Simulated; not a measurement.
# Forms of GeAs4: one energy to predict

Method: DFT PBE, scalar-relativistic, plane waves, PAW. All cells share a 420 eV cutoff and Γ-centred k meshes spaced at most about 0.3 Å⁻¹ (about 0.25 or finer for metals, 2π included). No spin polarisation.

Temperature and zero-point effects are left out. Rows are sorted by volume; energies count from the lowest form computed. Coordination counts As atoms around Ge (those within 1.25 times the shortest such distance or 1.15 times the sum of covalent radii, 1.27 where that leaves under three). The table shows 5 of 7 forms computed.

```
row  form    source  atoms  coordination  V (Å³/atom)  gap on mesh (eV)  ΔE (meV/atom)
  1  Cmcm  invented     10          Ge 6         22.0                 0            143
  2  I4/m  invented      5          Ge 4         23.8                 0              ?
  3  Cmmm  invented      5          Ge 4         26.2                 0            109
  4    C2  invented      5          Ge 4         26.3              0.28              0
  5  Cmm2  invented      5          Ge 4         33.9              0.59             45
```

The cell of row 2:

```yaml
crystal:
  lattice:
    - [-4.12714, 4.12714, 1.74875]
    - [4.12714, -4.12714, 1.74875]
    - [4.12714, 4.12714, -1.74875]
  atoms:
    - { symbol: Ge, position: [0.00000, 0.00000, 0.00000] }
    - { symbol: As, position: [0.84857, 0.71618, 0.56475] }
    - { symbol: As, position: [0.15143, 0.28382, 0.43525] }
    - { symbol: As, position: [0.28382, 0.84857, 0.13239] }
    - { symbol: As, position: [0.71618, 0.15143, 0.86761] }
```

Question: Estimate the missing energy, and say where the row ranks.

Answer: 54 meV/atom, which puts it above row 5 and below row 3. Counting As atoms around Ge, row 2 and the lowest form (row 4) both have Ge 4. Row 2 holds As–As chains (shortest 2.45 Å); the lowest form (row 4) holds As–As units of three or more atoms (shortest 2.57 Å).

An observed structure of this formula, if there is one, may be missing.

The k mesh leaves some 4 meV/atom of noise in the energy of each metallic cell. Weakly bound directions are ill-defined at this level, which has no dispersion term (C2, Cmm2), and this can change margins and order among such cells. Kohn–Sham gaps at this level usually fall short of measured ones. Even the lowest of the cells shown lies +0.16 eV/atom against the elements. Cells relaxed within their symmetry can be saddle points. Some candidate types were left out of the draw beforehand, so a known form may be missing.
